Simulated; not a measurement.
# Energy ranking of RuBrCl3 structures

Method: DFT PBE, scalar-relativistic, plane waves, PAW. Settings: cutoff 420 eV, Γ-centred meshes spaced at most about 0.3 Å⁻¹, and about 0.25 Å⁻¹ or finer for metals (2π included), Gaussian smearing. Spin is collinear.

Energies over the elements count from the elements' standard structures at the same level (Cl₂ as a molecule), with no fitted energy shifts. The references include crystalline Br.

Temperature and zero-point effects are left out. Larger cells and other orderings weren't all tried, so the list isn't exhaustive. No dispersion correction is applied, so the spacing and binding between layers, chains or molecules are poorly described (P4mm), and this can change margins and order among such cells. The reference form of Br is held partly by dispersion forces, which this level lacks. The magnetic state reached may not be the lowest.

Invented guesses were relaxed alike, and ends that match in structure, energy and magnetic state were merged. ΔE counts from the first row. Coordination counts Br or Cl atoms around Ru (for each partner element, those within 1.25 times its shortest distance or 1.15 times the sum of covalent radii, where it is the nearest in units of that sum or under 1.3; the shortest distance is added where it is long for a bond). The ends were matched against large subsets of the Crystallography Open Database and the Materials Project, so a missing match doesn't prove that a structure is unreported.

| # | reached from | type and space group | atoms | Å³/atom | coordination | ΔE (meV/atom) | gap on mesh (eV) | moments | in databases |
| --- | --- | --- | --- | --- | --- | --- | --- | --- | --- |
| 1 | PrBPt3 type (P4mm) | P4mm (No. 99) | 5 | 29.6 | Ru 5 | 0 | 0.00 | parallel, 0.6 μB | no match |
| 2 | SrCrO3 type (Pm-3m) | cubic perovskite, Pm-3m (No. 221) | 5 | 21.9 | Ru 6 | 74 | 0.00 | parallel, 1.0 μB, with smaller opposite ones on Br | no match |
| 3 | Mn3GeC type (Pm-3m) | cubic perovskite, Pm-3m (No. 221) | 5 | 29.3 | Ru 12 from 3.7 Å | 1062 | 0.00 | parallel, 3.0 μB, with smaller opposite ones on Br | no match |

The lowest: Space group P4mm (No. 99), tetragonal, a = 4.545 Å, c = 7.166 Å. Ru has 1 Cl at 2.20 Å and 4 Cl at 2.34 Å; around Cl on a site of symmetry 2mm lie 2 Ru at 2.34 Å; around Br lie 4 Cl at 3.33 Å (long contacts); Cl on a site of symmetry 4mm has 1 Ru at 2.20 Å and 4 Br at 3.33 Å. Its energy over the elements is −0.03 eV/atom. It lies below the elements, which doesn't yet make it stable against other compounds or structures. An observed structure of this formula, if there is one, may be missing.

```cif
data_structure
_symmetry_space_group_name_H-M 'P4mm'
_symmetry_Int_Tables_number 99
_cell_length_a 4.5449
_cell_length_b 4.5449
_cell_length_c 7.1663
_cell_angle_alpha 90.000
_cell_angle_beta 90.000
_cell_angle_gamma 90.000
_cell_volume 148.03
loop_
_atom_site_label
_atom_site_type_symbol
_atom_site_symmetry_multiplicity
_atom_site_Wyckoff_symbol
_atom_site_fract_x
_atom_site_fract_y
_atom_site_fract_z
_atom_site_occupancy
Ru1 Ru 1 b 0.50000 0.50000 0.63782 1
Cl1 Cl 2 c 0.00000 0.50000 0.56279 1
Br1 Br 1 a 0.00000 0.00000 0.06479 1
Cl2 Cl 1 b 0.50000 0.50000 0.94441 1
```

The second: Space group Pm-3m (No. 221), cubic, a = 4.786 Å. Ru has 6 Cl at 2.39 Å; Br has 12 Cl at 3.38 Å (long contacts); Cl is surrounded by 2 Ru at 2.39 Å, 4 Br at 3.38 Å and 8 Cl at 3.38 Å. Counting Br or Cl atoms around Ru, the first has Ru 5 and the second has Ru 6. Cells relaxed within their symmetry can be saddle points.

```yaml
crystal:
  lattice:
    - [4.78572, 0.00000, 0.00000]
    - [0.00000, 4.78572, 0.00000]
    - [0.00000, 0.00000, 4.78572]
  atoms:
    - { symbol: Ru, position: [0.00000, 0.00000, 0.00000] }
    - { symbol: Br, position: [0.50000, 0.50000, 0.50000] }
    - { symbol: Cl, position: [0.50000, 0.00000, 0.00000] }
    - { symbol: Cl, position: [0.00000, 0.50000, 0.00000] }
    - { symbol: Cl, position: [0.00000, 0.00000, 0.50000] }
```

Some candidate types were left out of the draw beforehand, so a known form may be missing.
